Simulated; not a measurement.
# Zone-centre phonons of RbSnCl$_{3}$: input and output

These are results of an electronic-structure code, DFT PBE+D3(BJ), scalar-relativistic, plane waves, PAW, not measurements.

Launched with:
```bash
dft run input.yaml --threads 2 --pin off --max-ram 5120MiB --backend cpu --events-out ev --progress --plain --runs-dir out
```

Input (bare energies are in eV):
```yaml
crystal:
  lattice:
    - [5.5454, 0.0, 0.0]
    - [0.0, 5.5454, 0.0]
    - [0.0, 0.0, 5.5454]
  atoms:
    - { symbol: Rb, position: [0.0, 0.0, 0.0] }
    - { symbol: Sn, position: [0.5, 0.5, 0.5] }
    - { symbol: Cl, position: [0.5, 0.5, 0.0] }
    - { symbol: Cl, position: [0.5, 0.0, 0.5] }
    - { symbol: Cl, position: [0.0, 0.5, 0.5] }
basis:
  ecutwfc: 420
kpoints:
  mp_grid: { grid: [6, 6, 6] }
hamiltonian:
  xc: pbe
  dispersion: d3bj
scf:
  occupations: { method: fixed }
output:
  eigenvalues: true
phonons:
  method: dfpt
  dielectric: true
  rigid_motions: translations
  eigenvectors: true
```

The end of the output:
```
--- Phonons (Γ-DFPT): 4 representative perturbations + reference, on 80 of 216 k-points (Σ response iterations 12) ---
  k mesh reduced under 2 symmetry operations, with k and −k counted as one. Each operation leaves every solved perturbation unchanged. A smaller set is not considered because the run solves the response ...
  ASR residual: 1.300e-4 → 0.000e0 eV/Å²; symmetrization residual: 2.460e-5 eV/Å²
  pairwise dispersion correction: d3bj (s6 = 1.0, s8 = 0.7875, a1 = 0.4289, a2_bohr = 4.4407), with the weights of each atom's references fixed at the reference crystal's, and the forces and stress that the weights' published response gives ...
  ASR residual per site (eV/Å²): 9.06e-5 1.30e-4 7.76e-5 7.76e-5 7.76e-5
  Γ frequencies (cm⁻¹): -24.98 -24.98 -24.98 0.00 0.00 0.00 27.82 27.82 27.82 55.10 55.10 55.10 80.35 80.35 80.35
  ε∞ (high-frequency dielectric tensor):
        5.217094    -0.000000     0.000000
       -0.000000     5.217094     0.000000
        0.000000     0.000000     5.217094
  softest optical mode at Γ: -24.98 cm⁻¹; the repairs (sum rule, projections) moved no ω² at Γ by more than (1.85 cm⁻¹)²
  Born effective charges Z* (e; rows j = field, columns β = displacement):
    site 0:
         1.28219    0.00000    0.00000
        -0.00000    1.28219   -0.00000
        -0.00000   -0.00000    1.28219
    site 1:
         4.49286   -0.00000    0.00000
        -0.00000    4.49286   -0.00000
         0.00000   -0.00000    4.49286
    site 2:
        -0.56079   -0.00000    0.00000
         0.00000   -0.56079   -0.00000
         0.00000    0.00000   -4.65347
    site 3:
        -0.56079    0.00000   -0.00000
        -0.00000   -4.65347    0.00000
         0.00000   -0.00000   -0.56079
    site 4:
        -4.65347    0.00000    0.00000
        -0.00000   -0.56079   -0.00000
         0.00000   -0.00000   -0.56079
  Z* charge neutrality: 2.258e-3 e pre-enforcement
  solved inside a basis spanned on kpoints, on 8×8×8 k-points transformed towards the longest dipole: ε∞ is read to err by 2.1e-2, Z* by 3.8e-2 e (field_mesh: kpoints solves on kpoints); Z* is corrected for ...
  optical modes at Γ without the LO–TO term, one row a degenerate level:
      ω (cm⁻¹) modes IR ((D/Å)²/amu)
        -24.98      3             0.7804
         27.82      3             0.0000
         55.10      3            11.8179
         80.35      3            44.0086
  optical modes at Γ + LO–TO along q̂ = [1.0000, 0.0000, 0.0000]:
      ω (cm⁻¹) modes IR ((D/Å)²/amu)
        -24.98      2             0.5203
        -23.50      1             0.0034
         27.82      3             0.0000
         55.10      2             7.8786
         61.03      1             0.0169
         80.35      2            29.3391
        225.68      1            18.8487
  optical modes at Γ + LO–TO along q̂ = [0.0000, 1.0000, 0.0000]:
      ω (cm⁻¹) modes IR ((D/Å)²/amu)
        -24.98      2             0.5203
        -23.50      1             0.0034
         27.82      3             0.0000
         55.10      2             7.8786
         61.03      1             0.0169
         80.35      2            29.3391
        225.68      1            18.8487
  optical modes at Γ + LO–TO along q̂ = [0.0000, 0.0000, 1.0000]:
      ω (cm⁻¹) modes IR ((D/Å)²/amu)
        -24.98      2             0.5203
        -23.50      1             0.0034
         27.82      3             0.0000
         55.10      2             7.8786
         61.03      1             0.0169
         80.35      2            29.3391
        225.68      1            18.8487
```

Time: 81 s on 2 threads of Intel(R) Xeon(R) 6975P-C (Granite Rapids), with other jobs on the host, peak memory 1.8 GiB.

The cell is the ideal cubic perovskite prototype; whether it is the stable structure of this composition wasn't checked. Spin–orbit coupling is left out, which matters for heavy elements. The run warned that the force constants aren't converged on this k mesh, so the frequencies and all that is formed from them are rough.

Negative frequencies stand for imaginary ones: the cell is unstable against these modes.